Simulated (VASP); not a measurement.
Wanted: the native input for a VASP 6.6.1 run.

| Quantity | Value |
| --- | --- |
| Task | single point |
| Functional | PBE |
| Potentials or basis | VASP PAW PBE potentials, release 64 (B, As) |
| Cutoff | 520 eV |
| k mesh | 9 × 9 × 9 |
| Occupations | fermi-dirac, width 0.05 eV |
| Spin | no spin polarisation |
| Further INCAR settings | ALGO = Normal; EDIFF = 1e-07; NBANDS = 11 |

The structure of BAs lies in POSCAR:

```
BAs
1.0
    2.9343700000      0.0000000000      0.0000000000
    0.0000000000      2.9343700000      0.0000000000
    0.0000000000      0.0000000000      2.9343700000
B As
1 1
Direct
    0.5042860000      0.5113590000      0.4956150000
    0.0095000000      0.0036760000      0.0201150000
```

The cell was built by a generator and needn't be a form met in nature.

The cell isn't the ideal one: atoms moved at random, drawn with an rms of 0.05 Å.

These files were run (other wordings do the same):

INCAR

```
  PREC = Accurate
  ENCUT = 520
  EDIFF = 1E-7
  ISMEAR = -1
  SIGMA = 0.05
  LREAL = False
  LASPH = True
  NELM = 60
  ALGO = Normal
  ISIF = 2
  LWAVE = False
  LCHARG = False
  GGA = PE
  NBANDS = 11
```

KPOINTS

```
regular mesh
0
Gamma
  9 9 9
```

Potentials or basis: VASP PAW PBE potentials, release 64 (B, As).

The run is started by

```sh
$ cat potpaw_PBE.64/B/POTCAR potpaw_PBE.64/As/POTCAR > POTCAR
$ mpirun -np 1 vasp_std > vasp.out
```

Results of the run:

```yaml
Pressure: 0.7 GPa
Largest_force: 0.055 eV/Å
Band_gap_on_the_k_mesh: none (metal or under the smearing width)
```

Run time: 40 s on 1 thread of Intel(R) Xeon(R) Platinum 8488C (Sapphire Rapids), with other jobs on the host, peak memory 0.22 GiB.
